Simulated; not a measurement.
Computed with an electronic-structure code, DFT PBE, scalar-relativistic, plane waves, PAW. Settings: cutoff 420 eV, Γ-centred meshes spaced at most about 0.3 Å⁻¹, and about 0.25 Å⁻¹ or finer for metals (2π included), Gaussian smearing. No spin polarisation.

These are static total energies at zero pressure.

Compare these two cells of Cd₂Se₃, each relaxed at this level.

A.

```
Cd Se
1.0
     4.00277    0.00000    0.00000
    -2.00138    3.46650    0.00000
     0.00000    0.00000    8.74997
Cd Se
2 3
Direct
  0.66667 0.33333 0.80272
  0.33333 0.66667 0.19728
  0.66667 0.33333 0.36813
  0.33333 0.66667 0.63187
  0.00000 0.00000 0.00000
```

B.

```
Cd Se
1.0
     4.13889    0.00000    0.00000
     0.00000    4.13889    0.00000
     0.00000    0.00000   10.02996
Cd Se
2 3
Cartesian
  0.0000 0.0000 5.0150
  2.0694 2.0694 5.0150
  0.0000 0.0000 0.0000
  0.0000 0.0000 2.3832
  0.0000 0.0000 7.6468
```

Task: Which is lower in energy, and by how much?

Result: A is lower, by 0.53 eV/atom. A has space group P-3m1 (No. 164), 24.3 Å³/atom and no gap on its mesh; B has space group P4/mmm (No. 123), 34.4 Å³/atom and no gap. Counting Se atoms around Cd (those within 1.25 times the shortest such distance or 1.15 times the sum of covalent radii; the shortest distance is added where it is long for a bond; a slash parts the counts of unlike sites), A has Cd 6 and B has Cd 2/8 from 3.9 Å. B holds Se–Se units of three or more atoms (shortest 2.38 Å); in A the shortest Se–Se distance is 3.27 Å. In A, Cd has 6 Se at 2.75–2.88 Å; Se on a site of symmetry 3m has 3 Cd at 2.75 Å; around Se on a site of symmetry -3m lie 6 Cd at 2.88 Å. In B, Cd on its first site has 2 Se at 2.63 Å and 4 Cd at 2.93 Å; Cd on its second site has 4 Cd at 2.93 Å; Se on a site of symmetry 4/mmm has 2 Se at 2.38 Å; 1 more site not described. Both come from invented guesses.

No dispersion correction is applied, so the spacing and binding between layers, chains or molecules are poorly described (P-3m1), and this can change margins and order among such cells. Cells relaxed within their symmetry can be saddle points.
